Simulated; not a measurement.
An ordered 8-atom cell of Al3GaSb4 on the zincblende lattice (R3m), relaxed with r2SCAN. It is trigonal, R3m (No. 160); conventional cell a = 4.363 Å, c = 42.688 Å, 29.32 Å³ an atom. Al is surrounded by 4 Sb at 2.67 Å; Al is surrounded by 4 Sb at 2.67–2.68 Å; Ga is surrounded by 4 Sb at 2.66–2.67 Å; Sb is surrounded by 4 Al at 2.67 Å; Sb is surrounded by 4 Al at 2.67–2.68 Å; Sb is surrounded by 1 Ga at 2.66 Å and 3 Al at 2.67 Å; Sb is surrounded by 3 Ga at 2.67 Å and 1 Al at 2.67 Å.

```
Al Ga Sb
1.0
     2.18146    1.25947   14.22949
    -2.18146    1.25947   14.22949
     0.00000   -2.51894   14.22949
Al Ga Sb
3 1 4
Direct
  0.00017 0.00017 0.00017
  0.24997 0.24997 0.24997
  0.49968 0.49968 0.49968
  0.75006 0.75006 0.75006
  0.31263 0.31263 0.31263
  0.56239 0.56239 0.56239
  0.81230 0.81230 0.81230
  0.06279 0.06279 0.06279
```

The questions ask for values computed with an electronic-structure code on this geometry. The calculation is non-magnetic, and the structure need not be a phase that has been made.

Given (8×8×8 mesh): The PBE gap is direct at Γ: 0.60 eV.

Q: What does r2SCAN give for the gap (8×8×8 mesh)?

A: The r2SCAN gap is direct at Γ: 0.95 eV. The gap differs by +0.35 eV from PBE's.

Q: How does the gap change from PBE to HSE06 (4×4×4)?

A: With HSE06 the gap is 1.29 eV and direct, at Γ. The gap differs by +0.69 eV from PBE's.

Q: What does PBE0 give for the gap (4×4×4 mesh)?

A: With PBE0 the gap is 1.88 eV and direct, at Γ. The gap differs by +1.28 eV from PBE's.

Q: What do these levels agree on?

A: r2SCAN covers 51 % of the step from PBE to HSE06, while HSE06 needs about 9 times r2SCAN's rough cost (on a coarser mesh). All these functionals give a gap of the same kind, direct.

Cost: 7 timed runs behind this (inputs of 8 atoms) took 27 s to 5.2 min of wall time each (median 62 s), on 4 threads of AMD EPYC 7R43 (Zen 3). Among them: PBE relaxation, 27 s; PBE band structure, 28 s; r2SCAN single point, 31 s; r2SCAN relaxation, 62 s; HSE06 single point, 5.1 min; PBE0 single point, 5.2 min. The times give a sense of scale, and aren't a controlled comparison. The hosts were shared with other jobs. The program was a development build.
